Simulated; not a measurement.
## Structure search for ScAl5N6

Method: DFT PBE, scalar-relativistic, plane waves, PAW. Settings: cutoff 420 eV, Γ-centred meshes spaced at most about 0.3 Å⁻¹ (2π included), Gaussian smearing. No spin polarisation.

Energies over the elements count from the elements' standard structures at the same level (N₂ as a molecule), with no fitted energy shifts.

These are static total energies at zero pressure. Larger cells and other orderings weren't all tried, so the list isn't exhaustive. Kohn–Sham gaps at this level usually fall short of measured ones.

Invented guesses were relaxed alike, and ends that match in structure were merged. ΔE counts from the first row. Coordination counts N atoms around Al and Sc (those within 1.25 times the shortest such distance or 1.15 times the sum of covalent radii, 1.27 where that leaves under three). The ends were matched against large subsets of the Crystallography Open Database and the Materials Project, so a missing match doesn't prove that a structure is unreported.

```
#                          reached from  type and space group  atoms  Å³/atom  coordination  ΔE (meV/atom)  gap on mesh (eV)  in databases
1  Sc and Al ordered on rock salt sites       P-3m1 (No. 164)     12      9.0    Sc 6, Al 6              0              1.19      no match
2  Sc and Al ordered on rock salt sites         Pmmm (No. 47)     12      9.0    Sc 6, Al 6             19              1.89      no match
3  Sc and Al ordered on rock salt sites      P4/mmm (No. 123)     12      9.0    Sc 6, Al 6             22              0.74      no match
4  Sc and Al ordered on rock salt sites         Cmmm (No. 65)     12      9.0    Sc 6, Al 6             41              2.17      no match
```

The lowest: Space group P-3m1 (No. 164), trigonal, a = 2.937 Å, c = 14.378 Å. Sc is surrounded by 6 N at 2.17 Å, 6 Sc at 2.94 Å and 6 Al at 3.02 Å; Al on a site of symmetry 3m is surrounded by 6 N at 2.04–2.06 Å, 9 Al at 2.90–2.94 Å and 3 Sc at 3.02 Å; Al on a second site of symmetry 3m is surrounded by 6 N at 2.06 Å; around Al on a site of symmetry -3m lie 6 N at 2.06 Å; N on its first site is surrounded by 3 Al at 2.04 Å and 3 Sc at 2.17 Å; 2 more sites not described. Its energy over the elements is −1.260 eV/atom. It lies below the elements, which doesn't yet make it stable against other compounds or structures. An observed structure of this formula, if there is one, may be missing.

Space group P-3m1 (No. 164). a = 2.937 Å, b = 2.937 Å, c = 14.378 Å, α = 90.00°, β = 90.00°, γ = 120.00°
```
atom  site  symmetry       x       y       z
  Sc    1a      -3m.  0.0000  0.0000  0.0000
  Al    2d       3m.  0.3333  0.6667  0.8263
  Al    2d       3m.  0.6667  0.3333  0.6630
  Al    1b      -3m.  0.0000  0.0000  0.5000
   N    2d       3m.  0.6667  0.3333  0.9056
   N    2c       3m.  0.0000  0.0000  0.7444
   N    2d       3m.  0.3333  0.6667  0.5815
```

The second: Space group Pmmm (No. 47), orthorhombic, a = 2.925 Å, b = 4.201 Å, c = 8.793 Å. Sc is surrounded by 6 N at 2.10–2.17 Å, 2 Sc at 2.93 Å and 10 Al at 2.97–2.98 Å; Al on a site of symmetry mmm has 6 N at 2.05–2.10 Å; Al on a site of symmetry mm2 has 6 N at 2.04–2.11 Å, 8 Al at 2.87–3.05 Å and 4 Sc at 2.98 Å; N on a site of symmetry mm2 has 4 Al at 2.00–2.10 Å and 2 Sc at 2.17 Å; 4 more sites not described. Counting N atoms around Al and Sc, the first and the second both have Sc 6, Al 6. Cells relaxed within their symmetry can be saddle points.

```cif
data_structure
_symmetry_space_group_name_H-M 'Pmmm'
_symmetry_Int_Tables_number 47
_cell_length_a 2.9253
_cell_length_b 4.2011
_cell_length_c 8.7931
_cell_angle_alpha 90.000
_cell_angle_beta 90.000
_cell_angle_gamma 90.000
_cell_volume 108.06
loop_
_atom_site_label
_atom_site_type_symbol
_atom_site_symmetry_multiplicity
_atom_site_Wyckoff_symbol
_atom_site_fract_x
_atom_site_fract_y
_atom_site_fract_z
_atom_site_occupancy
Sc1 Sc 1 h 0.50000 0.50000 0.50000 1
Al1 Al 1 a 0.00000 0.00000 0.00000 1
Al2 Al 2 q 0.00000 0.00000 0.32649 1
Al3 Al 2 t 0.50000 0.50000 0.83807 1
N1 N 2 r 0.00000 0.50000 0.31784 1
N2 N 2 s 0.50000 0.00000 0.83596 1
N3 N 1 e 0.00000 0.50000 0.00000 1
N4 N 1 d 0.50000 0.00000 0.50000 1
```

Some structure types and database cells were kept out of the candidates from the start, so a known form may be missing.
